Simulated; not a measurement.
A run of the program:

Contents of input.yaml:

```yaml
crystal:
  lattice:
    - [2.67944908, 1.64417429, 3.78230881]
    - [2.67944908, -1.64417429, 3.78230881]
    - [5.36417926, 0.0, 0.0]
  atoms:
    - { symbol: Cr, position: [0.0, 0.0, 0.0], spin: 3.0 }
    - { symbol: Cr, position: [0.5, 0.5, 0.5], spin: -3.0 }
    - { symbol: F, position: [0.14445, 0.14445, 0.54345] }
    - { symbol: F, position: [0.64445, 0.64445, 0.04345] }
    - { symbol: F, position: [0.35555, 0.35555, 0.95655] }
    - { symbol: F, position: [0.85555, 0.85555, 0.45655] }
hamiltonian:
  xc: pbe
  pseudopotentials: { kind: paw }
  hubbard: { sites: [{ species: Cr, l: d, u_eff: 2.0 }] }
magnetization:
  spin_polarized: true
kpoints:
  mp_grid: { grid: [6, 6, 4] }
scf:
  occupations: { method: gaussian, width: 0.05 }
output:
  forces: true
  stress: true
  eigenvalues: true
```

Potentials or basis: built-in PAW.

Command:

```bash
$ dft run input.yaml --threads 2 --pin off --max-ram 5632MiB --backend cpu --events-out ev --progress --plain --runs-dir out
```

Hardware: 2 threads of Arm Neoverse V2, on a shared host.

Question: Estimate the wall time of this run.

Answer: Wall time 7.1 s on 2 threads of Arm Neoverse V2, on a shared host, peak memory 0.54 GiB. Counts: scf iterations 14, plane waves 1305, k points 47, bands 38.
